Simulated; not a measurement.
Sr2TeSe, ordered on the rocksalt lattice (R-3m) with 4 atoms a cell, relaxed with r2SCAN: 8 runs in a plane-wave code, each a construction of maximally localised Wannier functions. Space group R-3m (No. 166), trigonal; a = 4.583 Å, c = 22.536 Å in the conventional setting, 34.16 Å³ an atom. Se has 6 Sr at 3.18 Å; Te has 6 Sr at 3.31 Å; Sr has 3 Se at 3.18 Å and 3 Te at 3.31 Å. The structure was generated, not taken from experiment, and needn't be the ground state; spin polarisation is off.

```
Se Te Sr
1.0
     2.29154    1.32302    7.51211
    -2.29154    1.32302    7.51211
     0.00000   -2.64604    7.51211
Se Te Sr
1 1 2
Direct
  0.00000 0.00000 0.00000
  0.50000 0.50000 0.50000
  0.25504 0.25504 0.25504
  0.74496 0.74496 0.74496
```

Windows count from the top of the filled bands; a dash means that no such window was set (without an outer window there is no disentanglement). Rows marked drawn have settings drawn at random (some not listed).

```json
{"functional": "PBE", "SCF mesh": "6×6×6", "trial orbitals": "Se s, Se p, Te s, Te p", "functions": "8", "mesh": "6×6×6", "window (eV)": "–", "frozen (eV)": "–", "settings": "chosen", "Ω total (Å²)": "18.17", "Ω invariant (Å²)": "15.41", "largest spread (Å²)": "2.49", "least projectability": "0.93", "interpolation miss of the model's filled bands (eV, to the nearest computed level)": "0.021"}
{"functional": "PBE", "SCF mesh": "6×6×6", "trial orbitals": "Se p, Te p", "functions": "6", "mesh": "4×4×4", "window (eV)": "–", "frozen (eV)": "–", "settings": "chosen", "Ω total (Å²)": "16.74", "Ω invariant (Å²)": "16.57", "largest spread (Å²)": "3.17", "least projectability": "0.92", "interpolation miss of the model's filled bands (eV, to the nearest computed level)": "0.077"}
{"functional": "r2SCAN", "SCF mesh": "6×6×6", "trial orbitals": "Se s, Se p, Te s, Te p", "functions": "8", "mesh": "4×4×4", "window (eV)": "–", "frozen (eV)": "–", "settings": "chosen", "Ω total (Å²)": "16.64", "Ω invariant (Å²)": "13.90", "largest spread (Å²)": "2.27", "least projectability": "0.94", "interpolation miss of the model's filled bands (eV, to the nearest computed level)": "0.060"}
{"functional": "HSE06", "SCF mesh": "4×4×4", "trial orbitals": "Se s, Se p, Te s, Te p", "functions": "8", "mesh": "4×4×4", "window (eV)": "–", "frozen (eV)": "–", "settings": "chosen", "Ω total (Å²)": "16.70", "Ω invariant (Å²)": "13.95", "largest spread (Å²)": "2.28", "least projectability": "0.94", "interpolation miss of the model's filled bands (eV, to the nearest computed level)": "–"}
{"functional": "HSE06", "SCF mesh": "4×4×4", "trial orbitals": "Se p, Te p", "functions": "6", "mesh": "4×4×4", "window (eV)": "–", "frozen (eV)": "–", "settings": "chosen", "Ω total (Å²)": "16.17", "Ω invariant (Å²)": "16.02", "largest spread (Å²)": "3.06", "least projectability": "0.92", "interpolation miss of the model's filled bands (eV, to the nearest computed level)": "–"}
{"functional": "PBE", "SCF mesh": "6×6×6", "trial orbitals": "Se p, Te p (loose tolerance)", "functions": "6", "mesh": "4×4×4", "window (eV)": "–", "frozen (eV)": "–", "settings": "drawn", "Ω total (Å²)": "16.74", "Ω invariant (Å²)": "16.57", "largest spread (Å²)": "3.17", "least projectability": "0.92", "interpolation miss of the model's filled bands (eV, to the nearest computed level)": "0.077"}
```

Task: Estimate from these rows what the further settings give.
```csv
functional,SCF mesh,trial orbitals,functions,mesh,window (eV),frozen (eV),settings
r2SCAN,6×6×6,"Se p, Te p",6,4×4×4,–,–,chosen
PBE,6×6×6,"Se s, Se p, Te s, Te p",8,4×4×4,–,–,chosen
```

Result:
```
functional  SCF mesh          trial orbitals  functions   mesh  window (eV)  frozen (eV)  settings  Ω total (Å²)  Ω invariant (Å²)  largest spread (Å²)  least projectability  interpolation miss of the model's filled bands (eV, to the nearest computed level)
    r2SCAN     6×6×6              Se p, Te p          6  4×4×4            –            –    chosen         16.14             15.99                 3.05                  0.93                                                                               0.060
       PBE     6×6×6  Se s, Se p, Te s, Te p          8  4×4×4            –            –    chosen         17.26             14.53                 2.35                  0.93                                                                               0.076
```

For Se s, Se p, Te s, Te p with PBE the spread goes 17.26 Å² (4×4×4), 18.17 Å² (6×6×6): finite differences on a coarse mesh understate it.

No spin-orbit coupling is included; it can move band edges with weight on the heavy atoms by tenths of an eV.

Run times: 8 timed runs behind this (inputs of 4 atoms) took 5.1 s to 2.6 min of wall time each (median 8 s), on 4 threads of Arm Neoverse V2. Launch command: `dft run input.yaml --threads 4 --pin off --max-ram 3686MiB --backend cpu --events-out ev --progress --plain --runs-dir out`. The hosts were shared, and the program was a development build.
